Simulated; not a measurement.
Input and command of a calculation (plane waves; scalar-relativistic PAW potentials unless the input names others):

```yaml
crystal:
  lattice:
    - [0.0, 3.0102, 3.0102]
    - [3.0102, 0.0, 3.0102]
    - [3.0102, 3.0102, 0.0]
  atoms:
    - { symbol: S, position: [0.0, 0.0, 0.0] }
    - { symbol: Ag, position: [0.25, 0.25, 0.25] }
    - { symbol: Ag, position: [0.75, 0.75, 0.75] }
basis:
  ecutwfc: 420
kpoints:
  mp_grid: { grid: [15, 15, 15] }
hamiltonian:
  xc: lda
scf:
  occupations: { method: fermi_dirac, width: 0.15 }
  lower_state_search: "off"
output:
  forces: true
  eigenvalues: true
  stress: true
```

```bash
dft run input.yaml --threads 1 --pin off --max-ram 1228MiB --backend cpu --events-out ev --progress --plain --runs-dir out
```

Abridged log:
```
Basis set: ecut = 420 eV, 1067 PW (Γ)
Bands: 27, of which v1, the nominal top of the filled ones, is band 22 counted from 1 (21 counted from 0)
Symmetry: 48 space group operations
k-points: 120 of 3375
SCF iter   1: F=—  HF=-15785.710529 eV  |F-HF|=—  |Δ(HF+E_count)|=         —  Δρ=1.19e-2  dr2=7.37e-2  ethr=1.77e-3  ⟨swp⟩=5.2  Hψ=12647  notcnv=0
SCF iter   2: F=—  HF=-15785.692301 eV  |F-HF|=—  |Δ(HF+E_count)|=   1.82e-2  Δρ=5.15e-3  dr2=1.59e-2  ethr=1.68e-4  ⟨swp⟩=2.0  Hψ=5748  notcnv=0
SCF iter   3: F=—  HF=-15785.687817 eV  |F-HF|=—  |Δ(HF+E_count)|=   4.48e-3  Δρ=1.59e-3  dr2=1.72e-3  ethr=3.61e-5  ⟨swp⟩=1.7  Hψ=3364  notcnv=0
SCF iter   4: F=—  HF=-15785.687295 eV  |F-HF|=—  |Δ(HF+E_count)|=   5.22e-4  Δρ=4.32e-4  dr2=1.61e-4  ethr=3.91e-6  ⟨swp⟩=1.5  Hψ=3483  notcnv=0
SCF iter   5: F=—  HF=-15785.687271 eV  |F-HF|=—  |Δ(HF+E_count)|=   2.39e-5  Δρ=1.57e-4  dr2=2.10e-5  ethr=3.66e-7  ⟨swp⟩=1.7  Hψ=3628  notcnv=0
SCF iter   6: F=—  HF=-15785.687278 eV  |F-HF|=—  |Δ(HF+E_count)|=   7.60e-6  Δρ=4.76e-5  dr2=1.67e-6  ethr=4.77e-8  ⟨swp⟩=1.6  Hψ=4043  notcnv=0
SCF iter   7: F=-15785.687279 eV  HF=-15785.687279 eV  |F-HF|=1.74e-8  |Δ(HF+E_count)|=   3.78e-7  Δρ=1.29e-5  dr2=6.40e-8  ethr=2.27e-10  ⟨swp⟩=2.8  Hψ=11912  notcnv=0
SCF 1 converged in 7 iterations: F = -15785.687279 eV  dr2 = 6.40e-8
SCF converged after 7 iterations
Free energy (F): -15785.687279 eV
Harris-Foulkes:  -15785.687279 eV  (|F-HF|=1.74e-8)
Internal energy: -15785.659479 eV  (E = F + TS)
E sigma→0 (E₀):  -15785.673379 eV
Entropy (-TS):   -0.027800 eV (-9.267 meV/atom)
Fermi energy:    12.999733 eV
--- Forces (eV/Å), atoms counted from 1 ---
  atom   1  S      0.00000000     0.00000000     0.00000000
  atom   2  Ag     0.00000000     0.00000000     0.00000000
  atom   3  Ag     0.00000000     0.00000000     0.00000000
--- Stress (GPa, compression-positive) ---
       -0.380633       0.000000       0.000000
        0.000000      -0.380633       0.000000
        0.000000       0.000000      -0.380633
  P = ⅓ Tr σ = -0.3806 GPa (-3.806 kbar)
```

Apart from outputs and empty bands, the input differs from a reference run on usual settings in scf.lower_state_search: not typed → "off"; kpoints.mp_grid.grid: [12, 12, 12] → [15, 15, 15]. The reference, at the same geometry (not necessarily relaxed), gave pressure -0.38 GPa, largest force 0.000 eV/Å, no gap on the mesh. This run converged in 7 SCF iterations (reference: 7) with an energy at zero smearing 0.06 meV/atom below the reference's, pressure -0.38 GPa, largest force 0.000 eV/Å, no gap on the mesh.

Of two timed runs behind this (inputs of 3 atoms), the shorter took 4.3 s of wall time and the longer 6.1 s, on one thread (processor not recorded). Among them: LDA single point, 4.3 s. The program was a development build.
